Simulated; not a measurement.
CsH (rocksalt), relaxed with r2SCAN in a PAW code. The symmetry is Fm-3m (No. 225, cubic); a = 6.379 Å in the conventional setting, 32.44 Å³ an atom. Around Cs lie 6 H at 3.19 Å; around H lie 6 Cs at 3.19 Å.

The axes x, y and z are those of this cell:
```
Cs H
1.0
     0.00000    3.18927    3.18927
     3.18927    0.00000    3.18927
     3.18927    3.18927    0.00000
Cs H
1 1
Direct
  0.00000 0.00000 0.00000
  0.50000 0.50000 0.50000
```

Unstrained: With PBE the gap is 2.332 eV and direct, at L. r2SCAN gives a direct gap of 2.682 eV at L. The HSE06 gap is direct at L: 3.261 eV. Meshes: PBE 8×8×8, r2SCAN 8×8×8, HSE06 6×6×6. Strains are changes of length per length. After each strain the atoms were relaxed again with r2SCAN within the symmetry that the strain leaves, so tilts or polar shifts that break it weren't tested; points keep the names that they have in the unstrained zone. No spin polarisation and no zero-point or thermal motion.

Q: Apply uniaxial +4.52 % along x, other directions held. How far does the gap move, against the unstrained cell?

A: PBE: the gap goes from 2.332 to 2.368 eV (+0.036 eV). r2SCAN: the gap goes from 2.682 to 2.718 eV (+0.036 eV). HSE06: the gap goes from 3.261 to 3.290 eV (+0.029 eV). The r2SCAN energy rises by 4.3 meV an atom.

Q: Apply uniaxial +1.79 % along z, other directions held. How far does the gap move, against the unstrained cell?

A: PBE: the gap goes from 2.332 to 2.349 eV (+0.017 eV). r2SCAN: the gap goes from 2.682 to 2.699 eV (+0.017 eV). HSE06: the gap goes from 3.261 to 3.275 eV (+0.014 eV). The r2SCAN energy rises by 0.7 meV an atom.

Q: One strain changed the r2SCAN stress by xx -0.59, yy -0.59, zz -0.12 GPa (compression positive) and the gap by +0.047 eV (PBE), +0.047 eV (r2SCAN), +0.039 eV (HSE06). Which kind of strain was it, and roughly how large?

A: Biaxial +2.56 % in x and y, z held. The pattern of the stress gives the kind; the size needs the stiffness, so it is an estimate.

The runs are scalar-relativistic, without spin-orbit coupling.

Wall times with 2 atoms in the input: PBE single point (4 runs), 0.88 to 1.5 s each; r2SCAN single point (4 runs), 2.3 to 4.5 s each; HSE06 single point (4 runs), 34 to 97 s each. They ran on 2 to 4 threads of Arm Neoverse N1 or Arm Neoverse V1. Launch command of the longest: `dft run input.yaml --threads 2 --pin off --max-ram 2211MiB --backend cpu --events-out ev --progress --plain --runs-dir out`. The times give a sense of scale, and aren't a controlled comparison. The hosts were shared, and the program was a development build.
